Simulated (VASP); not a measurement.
Input of a VASP 6.6.1 run:

Contents of POSCAR:

```
MgGe
1.0
    0.0000000000      2.8002900000      2.8002900000
    2.8002900000      0.0000000000      2.8002900000
    2.8002900000      2.8002900000      0.0000000000
Mg Ge
1 1
Direct
    0.0000000000      0.0000000000      0.0000000000
    0.5000000000      0.5000000000      0.5000000000
```

File INCAR.step1:

```
SYSTEM = MgGe
PREC     = Accurate       ! precision mode
ENCUT    = 520            ! plane-wave cutoff, eV
EDIFF    = 1E-6           ! SCF threshold, eV
ISMEAR   = 0              ! smearing method
SIGMA    = 0.02           ! smearing width, eV
LREAL    = .False.        ! projectors in reciprocal space
LASPH    = .True.         ! aspherical terms in the spheres
NELM     = 80             ! most SCF steps
ALGO     = Fast           ! electronic algorithm
ISIF     = 2              ! what is computed and relaxed
LWAVE    = .True.         ! write WAVECAR
LCHARG   = .True.         ! write CHGCAR
GGA      = PE             ! functional
```

File INCAR.step2:

```
SYSTEM = MgGe
PREC     = Accurate       ! precision mode
ENCUT    = 520            ! plane-wave cutoff, eV
EDIFF    = 1E-6           ! SCF threshold, eV
ISMEAR   = 0              ! smearing method
SIGMA    = 0.02           ! smearing width, eV
LREAL    = .False.        ! projectors in reciprocal space
LASPH    = .True.         ! aspherical terms in the spheres
NELM     = 80             ! most SCF steps
ALGO     = Fast           ! electronic algorithm
ISIF     = 2              ! what is computed and relaxed
LWAVE    = .False.        ! write WAVECAR
LCHARG   = .False.        ! write CHGCAR
GGA      = PE             ! functional
ISTART   = 1            
ICHARG   = 11             ! starting density
ISYM     = -1           
NUM_WANN = 8            
LSCDM    = .True.
```

KPOINTS

```
regular mesh
0
Gamma
  4 4 4
  0 0 0
```

Contents of KPOINTS_OPT:

```
path GXWKGLUWLK,UX
12
line-mode
reciprocal
 0.0000000000  0.0000000000  0.0000000000  G
 0.5000000000  0.0000000000  0.5000000000  X

 0.5000000000  0.0000000000  0.5000000000  X
 0.5000000000  0.2500000000  0.7500000000  W

 0.5000000000  0.2500000000  0.7500000000  W
 0.3750000000  0.3750000000  0.7500000000  K

 0.3750000000  0.3750000000  0.7500000000  K
 0.0000000000  0.0000000000  0.0000000000  G

 0.0000000000  0.0000000000  0.0000000000  G
 0.5000000000  0.5000000000  0.5000000000  L

 0.5000000000  0.5000000000  0.5000000000  L
 0.6250000000  0.2500000000  0.6250000000  U

 0.6250000000  0.2500000000  0.6250000000  U
 0.5000000000  0.2500000000  0.7500000000  W

 0.5000000000  0.2500000000  0.7500000000  W
 0.5000000000  0.5000000000  0.5000000000  L

 0.5000000000  0.5000000000  0.5000000000  L
 0.3750000000  0.3750000000  0.7500000000  K

 0.6250000000  0.2500000000  0.6250000000  U
 0.5000000000  0.0000000000  0.5000000000  X
```

File KPOINTS_WAN:

```
path GXWKGLUWLK,UX
12
line-mode
reciprocal
 0.0000000000  0.0000000000  0.0000000000  G
 0.5000000000  0.0000000000  0.5000000000  X

 0.5000000000  0.0000000000  0.5000000000  X
 0.5000000000  0.2500000000  0.7500000000  W

 0.5000000000  0.2500000000  0.7500000000  W
 0.3750000000  0.3750000000  0.7500000000  K

 0.3750000000  0.3750000000  0.7500000000  K
 0.0000000000  0.0000000000  0.0000000000  G

 0.0000000000  0.0000000000  0.0000000000  G
 0.5000000000  0.5000000000  0.5000000000  L

 0.5000000000  0.5000000000  0.5000000000  L
 0.6250000000  0.2500000000  0.6250000000  U

 0.6250000000  0.2500000000  0.6250000000  U
 0.5000000000  0.2500000000  0.7500000000  W

 0.5000000000  0.2500000000  0.7500000000  W
 0.5000000000  0.5000000000  0.5000000000  L

 0.5000000000  0.5000000000  0.5000000000  L
 0.3750000000  0.3750000000  0.7500000000  K

 0.6250000000  0.2500000000  0.6250000000  U
 0.5000000000  0.0000000000  0.5000000000  X
```

Potentials or basis: VASP PAW PBE potentials, release 64 (Mg, Ge_d).

Launch:

```bash
$ cat potpaw_PBE.64/Mg/POTCAR potpaw_PBE.64/Ge_d/POTCAR > POTCAR
$ cp INCAR.step1 INCAR
$ mpirun -np 1 vasp_std > vasp.out
$ cp INCAR.step2 INCAR
$ mpirun -np 1 vasp_std > vasp.out
```

Estimate the band gap along the path.

none (metal or under the smearing width).

Levels at the corners of the path, in eV from the Fermi level:
```tsv
point	band 7	band 8	band 9	band 10	band 11	band 12
Γ	1.89	1.89	1.89	4.27	6.59	6.59
X	-3.76	-0.69	-0.69	1.15	3.10	12.27
X	-3.76	-0.69	-0.69	1.15	3.10	12.30
W	-2.70	-2.70	-2.09	4.90	6.39	7.35
W	-2.70	-2.70	-2.09	4.90	6.39	7.35
K	-3.22	-2.88	-0.22	2.43	6.14	8.63
K	-3.22	-2.88	-0.22	2.43	6.14	8.63
Γ	1.89	1.89	1.89	4.27	6.59	6.59
Γ	1.89	1.89	1.89	4.27	6.59	6.59
L	-4.64	1.13	1.13	4.05	5.15	5.15
L	-4.64	1.13	1.13	4.05	5.15	5.15
U	-3.22	-2.88	-0.22	2.43	6.14	8.63
U	-3.22	-2.88	-0.22	2.43	6.14	8.63
W	-2.70	-2.70	-2.09	4.90	6.39	7.35
W	-2.70	-2.70	-2.09	4.90	6.39	7.35
L	-4.64	1.13	1.13	4.05	5.15	5.15
L	-4.64	1.13	1.13	4.05	5.15	5.15
K	-3.22	-2.88	-0.22	2.43	6.14	8.63
U	-3.22	-2.88	-0.22	2.43	6.14	8.63
X	-3.76	-0.69	-0.69	1.15	3.10	12.29
```

Caveat: the k mesh is coarse (spacing up to 0.49 Å⁻¹), so the values aren't converged.

Cost: the VASP run behind this (2 atoms in its input) took 39 s of wall time on one MPI rank of AMD EPYC 9R45 (Zen 5). The host was shared with other jobs.
